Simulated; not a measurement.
Structure search for YZr3

Theory: DFT PBE, scalar-relativistic, plane waves, PAW. Settings: cutoff 420 eV, Γ-centred meshes spaced at most about 0.3 Å⁻¹, and about 0.25 Å⁻¹ or finer for metals (2π included), Gaussian smearing. No spin polarisation.

The zero of energy is the elements' standard structures at the same level; no fitted shifts are applied.

Temperature and zero-point effects are left out. Larger cells and other orderings weren't all tried, so the list isn't exhaustive.

Invented guesses were relaxed alike, and ends that match in structure were merged. ΔE counts from the first row. Coordination counts all near atoms (those within 1.25 times the shortest distance at each site; a plus sign parts nearer from farther groups). The ends were matched against large subsets of the Crystallography Open Database and the Materials Project, so a missing match doesn't prove that a structure is unreported.

```csv
#,reached from,type and space group,atoms,Å³/atom,coordination,ΔE (meV/atom),gap on mesh (eV),in databases
1,Ni3Sn (D0_19) type (P6_3/mmc),"Ni3Sn (D0_19), P6_3/mmc (No. 194)",8,25.2,"Y 12, Zr 12",0,0.00,no match
2,TlIn3 type (P4/mmm),P4/mmm (No. 123),4,25.3,"Y 12, Zr 12",38,0.00,no match
3,A15 type (Pm-3n),"A15, Pm-3n (No. 223)",8,24.6,"Y 12, Zr 2+12",229,0.00,no match
```

The lowest: Space group P6_3/mmc (No. 194), hexagonal, a = 6.670 Å, c = 5.236 Å. Around Y lie 12 Zr at 3.29–3.34 Å; around Zr lie 6 Zr at 3.21 Å, 4 Y at 3.29–3.34 Å and 2 Zr at 3.46 Å. Its energy over the elements is +0.06 eV/atom. A positive value: parting into the elements would lower its energy. An observed structure of this formula, if there is one, may be missing.

```cif
data_structure
_symmetry_space_group_name_H-M 'P6_3/mmc'
_symmetry_Int_Tables_number 194
_cell_length_a 6.6696
_cell_length_b 6.6696
_cell_length_c 5.2358
_cell_angle_alpha 90.000
_cell_angle_beta 90.000
_cell_angle_gamma 120.000
_cell_volume 201.70
loop_
_atom_site_label
_atom_site_type_symbol
_atom_site_symmetry_multiplicity
_atom_site_Wyckoff_symbol
_atom_site_fract_x
_atom_site_fract_y
_atom_site_fract_z
_atom_site_occupancy
Y1 Y 2 c 0.33333 0.66667 0.25000 1
Zr1 Zr 6 h 0.83949 0.67898 0.25000 1
```

The second: Space group P4/mmm (No. 123), tetragonal, a = 3.212 Å, c = 9.799 Å. Around Y lie 4 Y at 3.21 Å and 8 Zr at 3.51 Å; around Zr on a site of symmetry 4mm lie 8 Zr at 3.18–3.21 Å and 4 Y at 3.51 Å; around Zr on a site of symmetry 4/mmm lie 12 Zr at 3.18–3.21 Å. Counting all near atoms, the first and the second both have Y 12, Zr 12. Shaken at random and relaxed again, row 2 came back. Cells without such a test can be saddle points.

```xyz
4
Lattice="3.2125 0.0000 0.0000 0.0000 3.2125 0.0000 0.0000 0.0000 9.7987" Properties=species:S:1:pos:R:3 pbc="T T T"
Y     0.0000    0.0000    0.0000
Zr    1.6062    1.6062    7.1186
Zr    0.0000    0.0000    4.8993
Zr    1.6062    1.6062    2.6801
```

Some types were kept out of the candidates beforehand, so the set may lack a known form.
